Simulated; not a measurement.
## Structure search for LaMn3N4

All numbers below come from DFT PBE, scalar-relativistic, plane waves, PAW. Settings: cutoff 420 eV, Γ-centred meshes spaced at most about 0.3 Å⁻¹, and about 0.25 Å⁻¹ or finer for metals (2π included), Gaussian smearing. Spin is collinear in cells that carry moments; the others ran without spin or lost their moments.

Formation energies are uncorrected and refer to the elements' standard structures at the same level (N₂ as a molecule).

All energies are static (0 K, no zero-point motion). The comparison covers the computed candidates alone. A magnetic state wasn't ruled out in cells without spin, among them P-43m. Another magnetic order may lie lower.

Invented guesses were relaxed alike, and ends that match in structure, energy and magnetic state were merged. ΔE counts from the first row. Coordination counts N atoms around La and Mn (those within 1.25 times the shortest such distance or 1.15 times the sum of covalent radii).

```json
{"#": "1", "reached from": "Zn3CdS4 type (P-43m), changed on relaxing", "type and space group": "P-42m (No. 111)", "atoms": "8", "Å³/atom": "12.7", "coordination": "La 4, Mn 4", "ΔE (meV/atom)": "0", "gap on mesh (eV)": "0.00", "moments": "opposed, unequal moments (Mn +2.0, Mn -2.5 μB)"}
{"#": "2", "reached from": "Zn3CdS4 type (P-43m)", "type and space group": "P-43m (No. 215)", "atoms": "8", "Å³/atom": "11.8", "coordination": "La 4, Mn 4", "ΔE (meV/atom)": "18", "gap on mesh (eV)": "0.00", "moments": "none"}
{"#": "3", "reached from": "Ba3SrO4 type (Pm-3m)", "type and space group": "Pm-3m (No. 221)", "atoms": "8", "Å³/atom": "12.2", "coordination": "La 6, Mn 6", "ΔE (meV/atom)": "395", "gap on mesh (eV)": "0.00", "moments": "parallel, 3.6 μB"}
```

The lowest: Space group P-42m (No. 111), tetragonal, a = 4.685 Å, c = 4.617 Å. La is surrounded by 4 N at 2.34 Å and 12 Mn at 3.29–3.31 Å; Mn on a site of symmetry 222 has 4 N at 1.91 Å, 4 La at 3.29 Å and 8 Mn at 3.29–3.31 Å; Mn on a site of symmetry -42m has 4 N at 1.98 Å, 8 Mn at 3.29 Å and 4 La at 3.31 Å; N is surrounded by 3 Mn at 1.91–1.98 Å and 1 La at 2.34 Å. Its energy over the elements is −0.34 eV/atom. Whether it is stable depends on the other phases of the system, which aren't compared here. An observed structure of this formula, if there is one, may be missing.

```
CELL_PARAMETERS angstrom
4.68496 0.00000 0.00000
0.00000 4.68496 0.00000
0.00000 0.00000 4.61718
ATOMIC_POSITIONS crystal
La 0.00000 0.00000 0.00000
Mn 0.00000 0.50000 0.50000
Mn 0.50000 0.00000 0.50000
Mn 0.50000 0.50000 0.00000
N 0.28618 0.28618 0.29848
N 0.71382 0.71382 0.29848
N 0.28618 0.71382 0.70152
N 0.71382 0.28618 0.70152
```

The second: Space group P-43m (No. 215), cubic, a = 4.558 Å. Around La lie 4 N at 2.35 Å and 12 Mn at 3.22 Å; Mn is surrounded by 4 N at 1.88 Å, 4 La at 3.22 Å and 8 Mn at 3.22 Å; around N lie 3 Mn at 1.88 Å and 1 La at 2.35 Å. Counting N atoms around La and Mn, the first and the second both have La 4, Mn 4. The first is the arrangement of the second with opposed, unequal moments (Mn +2.0, Mn -2.5 μB). Cells relaxed within their symmetry can be saddle points.

```
La Mn N
1.0
     4.55820    0.00000    0.00000
     0.00000    4.55820    0.00000
     0.00000    0.00000    4.55820
La Mn N
1 3 4
Direct
  0.00000 0.00000 0.00000
  0.00000 0.50000 0.50000
  0.50000 0.00000 0.50000
  0.50000 0.50000 0.00000
  0.29813 0.29813 0.29813
  0.70187 0.70187 0.29813
  0.29813 0.70187 0.70187
  0.70187 0.29813 0.70187
```

Some candidate types were left out of the draw beforehand, so a known form may be missing.
